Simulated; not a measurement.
# Ag2BrCl: the band gap up the ladder of functionals

The task here is to estimate one member of a computed series from the others.

The runs shown are made with an electronic-structure code. PAW datasets, plane waves. These are computed values for a spin-unpolarised cell that may be hypothetical; none is a measurement.

### The cell

The cell was relaxed beforehand with r2SCAN.

It is tetragonal, P4/mmm (No. 123); a = 4.017 Å, c = 5.653 Å in the conventional setting, 22.81 Å³ an atom. Near Cl stand 6 Ag at 2.83–2.84 Å; near Ag stand 2 Cl at 2.83 Å and 4 Br at 2.84 Å; near Br stand 6 Ag at 2.83–2.84 Å; near Ag stand 2 Br at 2.83 Å and 4 Cl at 2.84 Å.

Coordinates:

```
Cl Ag Br
1.0
     4.01749    0.00000    0.00000
     0.00000    4.01749    0.00000
     0.00000    0.00000    5.65274
Cl Ag Br
1 2 1
Direct
  0.00000 0.00000 0.00000
  0.00000 0.00000 0.50000
  0.50000 0.50000 0.00000
  0.50000 0.50000 0.50000
```

The first run:

Contents of input.yaml:

```yaml
crystal:
  lattice:
    - [4.01749094, 0.0, 0.0]
    - [0.0, 4.01749094, 0.0]
    - [0.0, 0.0, 5.6527373861]
  atoms:
    - { symbol: Cl, position: [0.0, 0.0, 0.0] }
    - { symbol: Ag, position: [0.0, 0.0, 0.5] }
    - { symbol: Br, position: [0.5, 0.5, 0.5] }
    - { symbol: Ag, position: [0.5, 0.5, 0.0] }
kpoints:
  mp_grid: { grid: [6, 6, 4] }
  band_path:
    path:
      - [[0.0, 0.0, 0.0], [9.247073142589e-51, 0.5, 0.0], [0.5, 0.5, 0.0], [0.0, 0.0, 0.0], [0.0, 0.0, 0.5], [9.247073142589e-51, 0.5, 0.5], [0.5, 0.5, 0.5], [0.0, 0.0, 0.5]]
      - [[9.247073142589e-51, 0.5, 0.0], [9.247073142589e-51, 0.5, 0.5]]
      - [[0.5, 0.5, 0.0], [0.5, 0.5, 0.5]]
    npoints: 10
hamiltonian:
  xc: pbe
scf:
  occupations: { method: fermi_dirac, width: 0.02 }
  n_extra_bands: 5
output:
  forces: true
  stress: true
  eigenvalues: true
```

Started as:

```
dft run input.yaml --threads 2 --pin off --max-ram 2211MiB --backend cpu --events-out ev --progress --plain --runs-dir out
```

Among the steps run: PBE bands along the symmetry lines; Single point with r2SCAN; HSE06 at the same geometry; PBE+SOC at the same geometry; PBE0.

One of the session's tables, all rows but one given; the rest of the session is left out.

```
  level  gap (eV)
    PBE         ?
 r2SCAN      1.18
  HSE06      1.96
PBE+SOC      0.56
   PBE0      2.63
```

Estimate the missing values for PBE.

The run gave: gap (eV): 0.59. In the column «gap (eV)» it lies between PBE+SOC (0.56) and r2SCAN (1.18).

Meshes: PBE 6×6×4, r2SCAN 6×6×4, HSE06 4×4×4, PBE+SOC 6×6×4, PBE0 4×4×4

In words: PBE+SOC gives the least gap, 0.56 eV, and PBE0 the largest, 2.63 eV. Against HSE06, PBE is short by 1.37 eV, at 30 % of it, and r2SCAN 60 %. PBE0 lies 0.68 eV above HSE06, which differs from it by screening the long-range exchange.

To keep in mind: Warnings in the runs' records: stress exchange threshold loose, stress scf threshold loose.

Time and hardware: 5 timed runs behind this (inputs of 4 atoms) needed 5.8 to 76 s of wall time each (median 23 s), on 2 threads of Arm Neoverse V1. Of these: PBE band structure, 5.8 s; r2SCAN single point, 8.1 s; PBE0 single point, 75 s; HSE06 single point, 76 s. The times give a sense of scale, and aren't a controlled comparison. The hosts were shared, and the program was a development build.
